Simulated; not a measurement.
# A free layer of Nb2N

One table from this session's results is given with a row withheld; the runs are named, their logs left out.

Program: an electronic-structure code. Level of theory: DFT PBE+D3(BJ), scalar-relativistic, plane waves, PAW. These are calculated values, not measurements.

2 further runs of the same task are left out: 2 set aside as unsound or not needed.

## The structure to begin with

It takes space group P-3m1 (No. 164, trigonal). The conventional cell has a = 3.115 Å, b = 3.115 Å, c = 30.000 Å, α = 90.00°, β = 90.00°, γ = 120.00°. Nb (site symmetry 3m) has 3 N at 2.13 Å as nearest neighbours. N (site symmetry -3m) has 6 Nb at 2.13 Å as nearest neighbours.

Structure file:

```xyz
3
Lattice="3.1152 0.0000 0.0000 -1.5576 2.6978 0.0000 0.0000 0.0000 30.0000" Properties=species:S:1:pos:R:3 pbc="T T T"
Nb    0.0000    1.7985   16.1324
Nb    1.5576    0.8993   13.8676
N     0.0000    0.0000   15.0000
```

This is the layer as relaxed in an earlier run (-9489.2287 eV a cell), work function 4.65 eV.

The first run:

Along c the cell is not periodic, so the sheet has no images above or below.

Input file input.yaml:

```yaml
crystal:
  lattice:
    - [3.1151694068, 0.0, 0.0]
    - [-1.5575847034, 2.6978158434, 0.0]
    - [0.0, 0.0, 30.0]
  atoms:
    - { symbol: Nb, position: [0.3333333333, 0.6666666667, 0.5377452427] }
    - { symbol: Nb, position: [0.6666666667, 0.3333333333, 0.4622547573] }
    - { symbol: "N", position: [0.0, 0.0, 0.5] }
  periodic: [true, true, false]
basis:
  ecutwfc: 420
kpoints:
  mp_grid: { grid: [15, 15, 1] }
  band_path:
    path:
      - [0, 0, 0]
      - [0.5, 0, 0]
      - [0.333333333333, 0.333333333333, 0]
      - [0, 0, 0]
    npoints: 16
hamiltonian:
  xc: pbe
  dispersion: d3bj
scf:
  occupations: { method: gaussian, width: 0.1 }
output:
  forces: true
  stress: true
  eigenvalues: true
  populations: true
  dos: { projected: true, de: 0.02, nscf_kmesh: { grid: [30, 30, 1] } }
  bader: true
```

Steps of the session up to this table: Electronic structure of the layer; +2 % Biaxial strain; -2 % Biaxial strain; +4 % Biaxial strain; Biaxial strain: -4 %; +7 % Biaxial strain.

One table of the session follows, with a row left open; its other results are not shown here.

```
strain (%)  energy (meV/cell)  thickness (Å)
        -4              180.7          2.470
        -2               55.3          2.329
         0                0.0          2.265
        +2                  ?              ?
        +4              169.1          2.100
        +7              340.4          1.954
```

Estimate the missing values for strain (%) = +2.

Worked estimate for «energy (meV/cell)». A straight line through the neighbours (0, 0.0) and (4, 169.1) gives 0.0 + (169.1 − 0.0) × (2 − 0) / (4 − 0) = 84.5; a parabola fitted to 4 rows on both sides gives 65.6.

**Answer.** energy (meV/cell): 49.9; thickness (Å): 2.212. In «energy (meV/cell)» the line misses by +34.6 and the parabola by +15.7.

To keep in mind: Spin polarisation is off in the runs that give these values; a magnetic solution could lie lower. Warnings in the runs' records: stress scf threshold loose.

Timing: 8 of the runs behind this (inputs of 3 atoms) took 28 to 76 s of wall time each (median 36 s), on one thread of Intel Xeon Platinum 8259CL (Skylake/Cascade Lake), where recorded. Of these: PBE+D3(BJ) relaxation (5 runs), 30 to 39 s each; PBE+D3(BJ) single point, 55 s; PBE+D3(BJ) cell relaxation, 76 s. Launch command of the longest: `dft run input.yaml --threads 1 --pin off --max-ram 2560MiB --backend cpu --events-out ev --progress --plain --runs-dir out`. Each time covers all that its run computed. Some hosts were shared, so the times are rough. The program was a development build.
